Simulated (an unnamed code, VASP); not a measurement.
# Si (Sigma25 (430)[001] symmetric tilt boundary in Si): VASP beside the unnamed code, part 2 of 2

One calculation is typed for both programs; each brings its own data sets. How far apart do they land? The cell is taken from a series of runs on this material, whose earlier steps may have relaxed, scaled, displaced or heated it; both programs get it as it stands.

VASP 6.6.1 and the unnamed code.

So far. Step 2 (VASP: single point, r2SCAN): The run ends at a pressure of -2.27 GPa, with forces up to 0.30 eV/Å.

### 3. The unnamed code: single point, r2SCAN

Level of this step: the unnamed code beside VASP: Kohn-Sham DFT, plane waves, r2SCAN (unnamed code).

The unnamed code runs on its default PAW (the set named soft_2) files.

The same cell, functional, mesh and smearing now go to the unnamed code, which takes its cutoff from its data sets.

Contents of input.yaml:

```yaml
crystal:
  lattice:
    - [5.469, 0.0, 0.0]
    - [-2.7345, 13.6725, 0.0]
    - [0.0, 0.0, 21.32043]
  atoms:
    - { symbol: Si, position: [0.76386, 0.45271, 0.00916] }
    - { symbol: Si, position: [0.81396, 0.96036, 0.04964] }
    - { symbol: Si, position: [0.5653, 0.1671, 0.99251] }
    - { symbol: Si, position: [0.90277, 0.30386, 0.00014] }
    - { symbol: Si, position: [0.39436, 0.87272, 0.0553] }
    - { symbol: Si, position: [0.43915, 0.45219, 0.08161] }
    - { symbol: Si, position: [0.15493, 0.55701, 0.0453] }
    - { symbol: Si, position: [0.72782, 0.78865, 0.04884] }
    - { symbol: Si, position: [0.1515, 0.30324, 0.09148] }
    - { symbol: Si, position: [0.20228, 0.89146, 0.14909] }
    - { symbol: Si, position: [0.04676, 0.03269, 0.13234] }
    - { symbol: Si, position: [0.3549, 0.16663, 0.09722] }
    - { symbol: Si, position: [0.87902, 0.75302, 0.14825] }
    - { symbol: Si, position: [0.90831, 0.33217, 0.18084] }
    - { symbol: Si, position: [0.71326, 0.47359, 0.17064] }
    - { symbol: Si, position: [0.0436, 0.61029, 0.15071] }
    - { symbol: Si, position: [0.59414, 0.18995, 0.1931] }
    - { symbol: Si, position: [0.63592, 0.76534, 0.2383] }
    - { symbol: Si, position: [0.4802, 0.91031, 0.23221] }
    - { symbol: Si, position: [0.78442, 0.05478, 0.21687] }
    - { symbol: Si, position: [0.30208, 0.62915, 0.24669] }
    - { symbol: Si, position: [0.34885, 0.20894, 0.28384] }
    - { symbol: Si, position: [0.16556, 0.35028, 0.27288] }
    - { symbol: Si, position: [0.48706, 0.49254, 0.26312] }
    - { symbol: Si, position: [0.04115, 0.06955, 0.30731] }
    - { symbol: Si, position: [0.08528, 0.65017, 0.34403] }
    - { symbol: Si, position: [0.90012, 0.78667, 0.32771] }
    - { symbol: Si, position: [0.22373, 0.92852, 0.31962] }
    - { symbol: Si, position: [0.75101, 0.51394, 0.35247] }
    - { symbol: Si, position: [0.79505, 0.08797, 0.39762] }
    - { symbol: Si, position: [0.6071, 0.22329, 0.37396] }
    - { symbol: Si, position: [0.90638, 0.36921, 0.36036] }
    - { symbol: Si, position: [0.48068, 0.94667, 0.41102] }
    - { symbol: Si, position: [0.50942, 0.52536, 0.44281] }
    - { symbol: Si, position: [0.34499, 0.66824, 0.43964] }
    - { symbol: Si, position: [0.675, 0.80529, 0.42049] }
    - { symbol: Si, position: [0.17335, 0.38793, 0.44567] }
    - { symbol: Si, position: [0.23911, 0.97672, 0.5002] }
    - { symbol: Si, position: [0.03699, 0.1131, 0.49252] }
    - { symbol: Si, position: [0.34296, 0.24757, 0.4574] }
    - { symbol: Si, position: [0.95042, 0.82786, 0.50929] }
    - { symbol: Si, position: [0.73768, 0.03288, 0.95753] }
    - { symbol: Si, position: [0.42609, 0.89265, 0.94562] }
    - { symbol: Si, position: [0.50966, 0.47498, 0.9203] }
    - { symbol: Si, position: [0.31684, 0.61146, 0.93971] }
    - { symbol: Si, position: [0.62391, 0.75524, 0.94287] }
    - { symbol: Si, position: [0.1739, 0.33325, 0.91104] }
    - { symbol: Si, position: [0.17744, 0.91083, 0.86018] }
    - { symbol: Si, position: [0.02421, 0.05628, 0.8739] }
    - { symbol: Si, position: [0.34745, 0.19218, 0.89762] }
    - { symbol: Si, position: [0.87762, 0.76567, 0.85261] }
    - { symbol: Si, position: [0.93572, 0.35183, 0.8196] }
    - { symbol: Si, position: [0.75322, 0.49313, 0.82761] }
    - { symbol: Si, position: [0.07563, 0.62991, 0.84395] }
    - { symbol: Si, position: [0.61227, 0.21012, 0.80746] }
    - { symbol: Si, position: [0.63534, 0.78755, 0.76318] }
    - { symbol: Si, position: [0.45596, 0.92932, 0.77299] }
    - { symbol: Si, position: [0.78064, 0.07133, 0.78379] }
    - { symbol: Si, position: [0.31348, 0.65047, 0.74663] }
    - { symbol: Si, position: [0.37114, 0.22569, 0.71698] }
    - { symbol: Si, position: [0.21061, 0.36936, 0.73246] }
    - { symbol: Si, position: [0.51144, 0.51467, 0.73796] }
    - { symbol: Si, position: [0.0458, 0.08982, 0.6934] }
    - { symbol: Si, position: [0.07403, 0.6702, 0.65054] }
    - { symbol: Si, position: [0.88046, 0.80623, 0.6708] }
    - { symbol: Si, position: [0.21731, 0.94806, 0.68095] }
    - { symbol: Si, position: [0.76819, 0.52627, 0.64813] }
    - { symbol: Si, position: [0.82894, 0.1133, 0.59756] }
    - { symbol: Si, position: [0.65486, 0.24687, 0.63249] }
    - { symbol: Si, position: [0.95327, 0.38824, 0.64892] }
    - { symbol: Si, position: [0.48823, 0.97711, 0.59156] }
    - { symbol: Si, position: [0.58487, 0.49043, 0.54857] }
    - { symbol: Si, position: [0.23605, 0.7238, 0.54513] }
    - { symbol: Si, position: [0.62665, 0.82815, 0.58185] }
    - { symbol: Si, position: [0.16723, 0.40627, 0.55558] }
    - { symbol: Si, position: [0.50112, 0.31942, 0.54908] }
kpoints:
  mp_grid: { grid: [6, 2, 1] }
hamiltonian:
  xc: r2scan
scf:
  occupations: { method: fermi_dirac, width: 0.025 }
output:
  forces: true
```

Started as:

```
$ dft run input.yaml --threads 4 --pin off --max-ram 8192MiB --backend cpu --events-out ev --progress --plain --runs-dir out
```

Numbers of over 12 decimals in the logs are rounded to 6 here.

The log of the run:

```text
Engine: dft, x86_64-unknown-linux-gnu
Pseudopotentials: kind: paw
Pseudopotential: Si, paw, valence charge 4, recommended cutoff 500 eV (meta_gga), Si.paw
Functional definition: r2SCAN
  parameter k0 = 0.174
  parameter k1 = 0.065
  parameter a1 = 4.9479
  exchange = r2scan_x(k0 = k0, k1 = k1, a1 = a1)
  correlation = r2scan_c
Crystal: 76 atoms, lattice volume = 1594.233 Å³
Basis set: ecut = 500 eV, 40405 PW (Γ), exchange–correlation on 160×432×640 points (64 copies of the dense FFT grid, shifted against one another)
Bands: 228, of which v1, the nominal top of the filled ones, is band 152 counted from 1 (151 counted from 0)
Symmetry: 1 space group operations
Space group: P1 (ITA 1), of the structure as read, at distance tolerance 1.2e-4 Å
k-points: 8 of 12 (time reversal used)
Non-local potential: Si, projectors of the file, l = 0: 2, l = 1: 2, l = 2: 2
PAW form: soft (Blöchl's): semilocal exchange-correlation on the pseudo side does not see the compensation charge
PAW frozen core: Si, regenerated for the run's functional (the file was generated under x = pbe(κ = 0.804, μ = 0.219515), c = pbe(β = 0.066725))
PAW one-centre angular grid: Si, 302 points (default); XC on 160 Gauss nodes
Initial density: superposition of atomic densities (neutral atoms: chi_scale 0, normalization atom), corrected by the library's trained network
Initial wavefunctions: pseudopotential atomic-orbital guess
Functional: x = r2scan, c = r2scan; τ floored in thin density (d = 2e-4 eV/Å³)
SCF iter   1: F=—  HF=-48558.901047 eV  |F-HF|=—  |Δ(HF+E_count)|=         —  Δρ=4.03e-3  dr2=4.20e-1  dr2_τ=4.30e-1  ethr=1.77e-3  ⟨swp⟩=6.1  Hψ=8492  notcnv=0  defer=371
preconditioner: auto → Resta (q_TF=auto, 2.070 Å⁻¹)  ε∞=5.0  [insulator: Δε(μ)=1.037 eV  Ē_g=8.151 eV  σ=0.025 eV  W_gap=1.00  n_scr=246 (ndim 8)  ℏωp=16.2 eV  f_vac=0.000  D(μ)=0.00/eV (n_scr^D=0)  ε∞_Penn≈5.0]
SCF iter   2: F=—  HF=-48559.422410 eV  |F-HF|=—  |Δ(HF+E_count)|=   5.21e-1  Δρ=2.62e-3  dr2=1.07e-1  dr2_τ=3.34e-4  ethr=1.38e-4  ⟨swp⟩=2.0  Hψ=3318  notcnv=0  defer=548
SCF iter   3: F=—  HF=-48559.409654 eV  |F-HF|=—  |Δ(HF+E_count)|=   1.28e-2  Δρ=4.33e-4  dr2=8.52e-3  dr2_τ=9.52e-5  ethr=3.51e-5  ⟨swp⟩=3.2  Hψ=2554  notcnv=0  defer=132
automatic band count: iteration 3 solves 176 bands in place of 228: the levels show a gap, and the empty bands left out lie too high to hold charge; the band table lists the bands solved (type scf.n_extra_bands for more)
SCF iter   4: F=—  HF=-48559.409204 eV  |F-HF|=—  |Δ(HF+E_count)|=   4.50e-4  Δρ=1.04e-4  dr2=5.69e-4  dr2_τ=4.19e-6  ethr=2.80e-6  ⟨swp⟩=2.0  Hψ=1882  notcnv=0  defer=132
SCF iter   5: F=—  HF=-48559.409296 eV  |F-HF|=—  |Δ(HF+E_count)|=   9.17e-5  Δρ=4.53e-5  dr2=6.28e-5  dr2_τ=3.23e-7  ethr=1.87e-7  ⟨swp⟩=2.0  Hψ=1948  notcnv=0  defer=132
SCF iter   6: F=—  HF=-48559.409467 eV  |F-HF|=—  |Δ(HF+E_count)|=   1.71e-4  Δρ=1.52e-5  dr2=1.96e-5  dr2_τ=5.37e-8  ethr=2.07e-8  ⟨swp⟩=2.0  Hψ=2260  notcnv=0  defer=132
SCF iter   7: F=—  HF=-48559.409470 eV  |F-HF|=—  |Δ(HF+E_count)|=   2.58e-6  Δρ=6.14e-6  dr2=6.25e-6  dr2_τ=1.12e-8  ethr=6.45e-9  ⟨swp⟩=2.0  Hψ=1782  notcnv=0  defer=132
SCF iter   8: F=—  HF=-48559.409470 eV  |F-HF|=—  |Δ(HF+E_count)|=   2.86e-8  Δρ=2.14e-6  dr2=3.56e-7  dr2_τ=7.05e-10  ethr=2.06e-9  ⟨swp⟩=2.0  Hψ=1538  notcnv=0  defer=132
SCF iter   9: F=-48559.409470 eV  HF=-48559.409470 eV  |F-HF|=8.89e-9  |Δ(HF+E_count)|=   5.04e-8  Δρ=5.37e-7  dr2=1.84e-8  dr2_τ=8.91e-11  ethr=3.29e-11  ⟨swp⟩=5.0  Hψ=4982  notcnv=0
SCF 1 converged in 9 iterations: F = -48559.409470 eV  dr2 = 1.84e-8
  greatest PAW one-centre occupation: 0.655 electrons in one spin orbital (limit 2), on the Si atom at site 4 (counted from 0), in its partial waves of l = 0
SCF converged after 9 iterations
Free energy (F): -48559.409470 eV
Harris-Foulkes:  -48559.409470 eV  (|F-HF|=8.89e-9)
Internal energy: -48559.409470 eV  (E = F + TS)
E sigma→0 (E₀):  -48559.409470 eV
Fermi energy:    6.041891 eV
--- Per-component energies (eV) ---
  E_band       = 144.554908
  E_kinetic    = 3035.822819
  E_local      = -2386.888275  (includes V_loc(G=0)·N_el)
  E_nonlocal   = 1887.065728
  E_hartree    = 700.957912
  E_xc         = -3896.632164
  E_vxc        = -3757.579952  (∫ρ·V_xc dr)
  E_paw        = -39476.572436  (= ΣΔE_a)
  E_vpaw       = -183.901457  (= ΣTr[D̂ρ^β])
  E_aug_tail   = 0.000336  (compensation charges beyond the density's cutoff)
  E_vtau       = 148.120421  (kinetic-family band-sum trace: ∫τ·v_τ [+ j·A + Jᵃ·Aᵃ] dr)
  E_ewald      = -8417.354483
  E_core_change = -5.808907  (= ΣΔE_core)
  E_smearing   = -0.000000  (= −TS)
  E_closure    = 0.000000  (closes the sum)
  Σ components = -48559.409470   (vs F -48559.409470, Δ=0.00e0)
--- Forces (eV/Å), atoms counted from 1 ---
  atom   1  Si    -0.05557621    -0.05431988    -0.00969208
  atom   2  Si    -0.10975671    -0.08378224     0.00945050
  atom   3  Si     0.03382390     0.01235595    -0.09228753
  atom   4  Si     0.01221004    -0.01226076     0.00815573
  atom   5  Si     0.28517759     0.04546090    -0.00776702
  atom   6  Si     0.06004231    -0.07927519     0.01407727
  atom   7  Si    -0.05637863    -0.04039400     0.01526519
  atom   8  Si    -0.10491274     0.16881919     0.03228974
  atom   9  Si    -0.02446771     0.01705731    -0.01863451
  atom  10  Si     0.01115381    -0.04523199    -0.01228680
  atom  11  Si    -0.06290840    -0.06865331    -0.05285352
  atom  12  Si    -0.08587938    -0.01981490     0.05757187
  atom  13  Si     0.04099136     0.06817488    -0.02245963
  atom  14  Si     0.01708161    -0.08570403     0.02779026
  atom  15  Si    -0.00294120     0.04699616     0.03291198
  atom  16  Si    -0.06317403    -0.02691139     0.01048628
  atom  17  Si     0.04730301     0.05921006     0.01258463
  atom  18  Si     0.00076531    -0.01080831    -0.00879166
  atom  19  Si    -0.05125569     0.02359457    -0.01383865
  atom  20  Si     0.03997896    -0.06786002     0.00483724
  atom  21  Si     0.05982631     0.03984341     0.01628505
  atom  22  Si     0.01692315    -0.06080989     0.01722980
  atom  23  Si    -0.02314388     0.05956869     0.01414619
  atom  24  Si     0.00214136    -0.04445041    -0.01270293
[...]
atom  69  Si    -0.00788657     0.13336762    -0.04723563
  atom  70  Si     0.03079405    -0.01815531     0.01907015
  atom  71  Si    -0.00504845    -0.01891803    -0.01659178
  atom  72  Si    -0.17784994    -0.09308148    -0.03576940
  atom  73  Si     0.04133242    -0.00296611     0.01074692
  atom  74  Si     0.04630359     0.05786607     0.00455023
  atom  75  Si     0.27236290    -0.02488313    -0.02152094
  atom  76  Si    -0.20084848     0.02911267    -0.04224668
  max |Σ_I F_I| component: 1.86e-5 eV/Å
```

Elapsed: 94 s, on 4 threads of Intel Xeon Platinum 8488C (Sapphire Rapids), shared host; peak memory 5.7 GiB.

In the SCF lines HF is the Harris–Foulkes energy and dr2 the Hartree energy of the density residual, in eV; the loop may stop once dr2 is under the threshold and the program's other checks hold. Hψ counts applications of the Hamiltonian.

### 4. Comparison

Known differences besides the potentials themselves: VASP keeps PBE cores, the unnamed code makes them for the functional; the cutoff is 500 eV in the unnamed code and 440 eV in VASP (PREC = Accurate, projectors in real space). Total energies have different zeros and are not compared.

Both answers:

```tsv
quantity	unnamed code	VASP	difference
gap on the k mesh (eV)	0.940	0.942	-0.002
```

Forces on 8 of the 76 atoms, those with the largest forces and the largest differences (eV/Å; atoms numbered as in POSCAR):

```tsv
atom	unnamed code x, y, z	VASP x, y, z
Si2	-0.110, -0.084, 0.009	-0.113, -0.084, 0.008
Si5	0.285, 0.045, -0.008	0.298, 0.048, -0.005
Si8	-0.105, 0.169, 0.032	-0.110, 0.184, 0.034
Si64	-0.067, -0.091, 0.029	-0.081, -0.095, 0.035
Si69	-0.008, 0.133, -0.047	-0.008, 0.145, -0.055
Si72	-0.178, -0.093, -0.036	-0.183, -0.108, -0.033
Si75	0.272, -0.025, -0.022	0.281, -0.027, -0.020
Si76	-0.201, 0.029, -0.042	-0.204, 0.030, -0.043
```

The forces differ by 5.0 meV/Å r.m.s., which is 8.7 % of the r.m.s. force of 0.057 eV/Å (both taken over all components). A gap on the mesh is an upper bound, since the band edges may lie between its points.

### 5. Outcome

* r.m.s. force difference (single point, r2SCAN): 5 meV/Å

**Reading.** The r.m.s. force difference is 5 meV/Å (single point, r2SCAN), within the 12 meV/Å picked in this series as the mark of a large difference. How closely two codes agree says nothing of how well the functional describes the real material.

[Lines on the potential files, build, host, timing and source positions are cut from VASP's logs without a mark.]

[Logs are printed without paths, hosts, clocks, repeated set-up lines and the standing remarks that a program may print on its own settings, such as how far it seeks lower states.]

[Hosts, paths, dates, database ids (printed as entryN), source tags and the programs' standing remarks are cut or masked in the printed files.]

[VASP runs that did not converge can be left out without a line of their own.]
